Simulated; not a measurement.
Li2Se (antifluorite) under strain

Antifluorite Li2Se, relaxed with r2SCAN in a PAW code. The symmetry is Fm-3m (No. 225, cubic); conventional cell a = 5.987 Å, 17.88 Å³ an atom. Se is surrounded by 8 Li at 2.59 Å; Li is surrounded by 4 Se at 2.59 Å.

The axes x, y and z are those of this cell:
```xyz
3
Lattice="0.0000 2.9935 2.9935 2.9935 0.0000 2.9935 2.9935 2.9935 0.0000" Properties=species:S:1:pos:R:3 pbc="T T T"
Se    0.0000    0.0000    0.0000
Li    1.4968    1.4968    1.4968
Li    4.4903    4.4903    4.4903
```

Unstrained: The PBE gap is indirect, 2.974 eV (Γ to X), below the direct gap of 3.418 eV at Γ. The r2SCAN gap is indirect, 3.478 eV (Γ to X), below the direct gap of 4.096 eV at Γ. The HSE06 gap is indirect, 3.816 eV (Γ to X), below the direct gap of 4.382 eV at Γ. Meshes: PBE 8×8×8, r2SCAN 8×8×8, HSE06 6×6×6. Strains are changes of length per length, and xy shears are angles. After each strain the atoms were relaxed again with r2SCAN within the symmetry that the strain leaves, so tilts or polar shifts that break it weren't tested; points keep the names that they have in the unstrained zone. No spin polarisation and no zero-point or thermal motion.

Changes of the least gap in eV (an overlap counts as a negative gap):

| strain | volume change (%) | space group | PBE | r2SCAN | HSE06 | energy rise, r2SCAN (meV/atom) |
| --- | --- | --- | --- | --- | --- | --- |
| epitaxial +2.0 % in the xy plane, free normal strain -1.00 % | +3.0 | I4/mmm | -0.109 | -0.115 | -0.113 | 3.5 |
| uniaxial +2.0 % along [111] | +2.0 | R-3m | -0.013 | -0.016 | -0.014 | 1.7 |
| xy shear, engineering strain (angle) +5.0 % | -0.1 | Immm | -0.121 | -0.126 | -0.122 | 4.2 |
| isotropic +1.0 % on every length | +3.0 | Fm-3m | +0.022 | +0.020 | +0.021 | 1.8 |
| isotropic +2.0 % on every length | +6.1 | Fm-3m | +0.042 | +0.037 | +0.039 | 6.9 |

Epitaxial +2.0 % in the xy plane, free normal strain -1.00 %. HSE06: the gap goes from 3.816 to 3.703 eV (-0.113 eV); the X points, equivalent before, split by 108 meV, and the conduction bottom lies at those like (1/2, 1/2, 0); with r2SCAN the top three valence levels at Γ, degenerate before, become 1+2 from the top over 93 meV. Stress change with r2SCAN, compression positive: xx -1.49, yy -1.49, zz +0.03 GPa.

Uniaxial +2.0 % along [111], other directions held. HSE06: the gap goes from 3.816 to 3.802 eV (-0.014 eV); with r2SCAN the top three valence levels at Γ, degenerate before, become 2+1 from the top over 82 meV. Stress change with r2SCAN, compression positive: xx -0.66, yy -0.66, zz -0.66, xy -0.37, xz -0.37, yz -0.37 GPa.

Xy shear, engineering strain (angle) +5.0 %. HSE06: the gap goes from 3.816 to 3.694 eV (-0.122 eV); with r2SCAN the top three valence levels at Γ, degenerate before, become 1+1+1 from the top over 205 meV. Stress change with r2SCAN, compression positive: xx +0.07, yy +0.07, zz +0.06, xy -1.50 GPa.

Isotropic +1.0 % on every length. HSE06: the gap goes from 3.816 to 3.837 eV (+0.021 eV). Stress change with r2SCAN, compression positive: xx -0.99, yy -0.99, zz -0.99 GPa. For HSE06, dE_g/d ln V = 0.7 eV over this step.

Isotropic +2.0 % on every length. HSE06: the gap goes from 3.816 to 3.855 eV (+0.039 eV). Stress change with r2SCAN, compression positive: xx -1.86, yy -1.86, zz -1.86 GPa. For HSE06, dE_g/d ln V = 0.7 eV over this step.

Spin-orbit coupling is left out.

The meshes of the hybrids are coarse, so their gaps aren't converged to the digits shown.

The splittings at Γ are without spin-orbit coupling, which regroups them where it is of like size or larger.

Wall-clock times with 3 atoms in the input: PBE single point (6 runs), 1.1 to 2.6 s each; r2SCAN single point (6 runs), 2.8 to 7 s each; HSE06 single point (6 runs), 72 to 94 s each. They ran on 2 threads of Arm Neoverse V1. Launch command: `dft run input.yaml --threads 2 --pin off --max-ram 2211MiB --backend cpu --events-out ev --progress --plain --runs-dir out`. This isn't a like-for-like benchmark. The hosts were shared, and the program was a development build.
